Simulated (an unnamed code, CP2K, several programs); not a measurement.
Energy against volume for ZnGeAs2 as one 4-atom ordering (P3m1) on the wurtzite lattice, at fixed shape and fractional coordinates, computed by several methods (PBE and r2SCAN, where shown, with plane waves in the unnamed code); the cell shown is that of r2SCAN. With free coordinates or axes held, a curve is too stiff, and on another method's shape its minimum isn't the method's own volume. The symmetry is P3m1 (No. 156, trigonal); conventional cell a = 4.006 Å, c = 6.571 Å, 22.83 Å³ an atom. Zn has 4 As at 2.39–2.56 Å; Ge has 4 As at 2.39–2.53 Å; As has 3 Ge at 2.53 Å and 1 Zn at 2.56 Å; As has 3 Zn at 2.39 Å and 1 Ge at 2.39 Å. Simulation only: spin-unpolarised, and no claim that this is the phase found in nature. Energies count from each curve's lowest point; fits are third-order Birch-Murnaghan.

```
CELL_PARAMETERS angstrom
4.00617 0.00000 0.00000
-2.00308 3.46944 0.00000
0.00000 0.00000 6.57083
ATOMIC_POSITIONS crystal
Zn 0.33333 0.66667 0.97632
Ge 0.66667 0.33333 0.52231
As 0.33333 0.66667 0.36523
As 0.66667 0.33333 0.88614
```

light PBE (260 eV and a coarse mesh), on the shape of the cell shown:
```
V (Å³/atom)  E (meV/atom)
     21.006         94.09
     21.919         36.31
     22.832         15.76
     23.746          0.00
     24.659         14.87
     25.572         32.65
```
The points scatter about the fit by more than 0.3 meV an atom, since at so low a cutoff the number of plane waves jumps with the volume, so no fit is quoted.

PBE/SZV (CP2K), on the shape of the cell shown:
```
V (Å³/atom)  E (meV/atom)
     20.092        236.79
     21.462        103.69
     22.832         30.40
     24.202          0.00
     25.572          3.83
```
V₀ = 24.71 Å³ an atom and B₀ = 63 GPa.

r2SCAN, on the shape of its own relaxed cell:
```tsv
V (Å³/atom)	E (meV/atom)
21.462	19.36
22.147	4.57
22.832	0.00
23.517	4.13
24.202	15.65
```
V₀ = 22.83 Å³ an atom and B₀ = 68 GPa.

PBE, on the shape of its own relaxed cell:
```
V (Å³/atom)  E (meV/atom)
     22.294         17.91
     23.005          4.32
     23.717          0.00
     24.428          3.52
     25.140         13.65
```
V₀ = 23.73 Å³ an atom and B₀ = 58 GPa.

PBE/DZVP (CP2K), on the shape of the cell shown:

| V (Å³/atom) | E (meV/atom) |
| --- | --- |
| 20.092 | 168.93 |
| 21.462 | 66.10 |
| 22.832 | 14.68 |
| 24.202 | 0.00 |
| 25.572 | 14.15 |

V₀ = 24.14 Å³ an atom and B₀ = 58 GPa.

Wall times with 4 atoms in the input, where recorded: PBE single point in the unnamed code (11 runs), 1.1 to 2.7 s each; r2SCAN single point in the unnamed code (5 runs), 7 to 8.7 s each. They ran on 2 threads of Arm Neoverse V2. The hosts were shared, and the unnamed code was a development build.
